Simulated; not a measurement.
**Notes on HfPd$_{3}$**

```
Hf Pd
1.0
     2.80952    4.86622    0.00000
    -2.80952    4.86622    0.00000
     0.00000    0.00000    9.24658
Hf Pd
4 12
Direct
  0.00000 0.00000 0.00000
  0.00000 0.00000 0.50000
  0.33330 0.33340 0.25000
  0.66660 0.66670 0.75000
  0.83300 0.83300 0.25000
  0.16700 0.66600 0.75000
  0.33400 0.83300 0.25000
  0.16700 0.16700 0.75000
  0.83300 0.33400 0.25000
  0.66600 0.16700 0.75000
  0.50000 0.50000 0.00000
  0.50000 0.00000 0.50000
  0.00000 0.50000 0.00000
  0.50000 0.50000 0.50000
  0.50000 0.00000 0.00000
  0.00000 0.50000 0.50000
```

Single point with r2SCAN, no spin polarisation. Cutoff 500 eV, PAW datasets, 5×5×3 Γ-centred k mesh, methfessel-paxton filling (width 0.0701 eV).

Question: What happens at the Fermi level?

Answer: It is a metal, with about 2.5 states/eV a cell as the mean within 0.25 eV of the Fermi level.

Question: What does the stress say?

Answer: The pressure is -0.3 GPa (compression positive), so with the atoms held at these fractions the cell is close to zero pressure.

Question: Is it stable against the elements?

Answer: -0.88 eV an atom against the elements' usual phases (free molecules for gases, crystals otherwise, with no correction for O₂ or N₂), so it is bound against them; other compounds may still compete. Relaxing would lower it.

Question: Which atom feels the largest force, and which way?

Answer: The largest is on Pd7 (and as large on other atoms): 0.37 eV/Å, components (0.32, 0.19, 0.00). It makes 30° with the line to a nearest neighbour, Pd5 at 2.80 Å, pointing towards it.

Question: Give the Bader charges.

Answer: Bader charges in e: Hf +1.86, Pd -0.62. In the mean Hf gives up most and Pd takes most.

Origin: a known structure type with other elements, at an estimated volume, so it need not be a known compound.

Cost: the run behind this (16 atoms in its input) took 2.7 min of wall time on one thread (processor not recorded). The program was a development build.
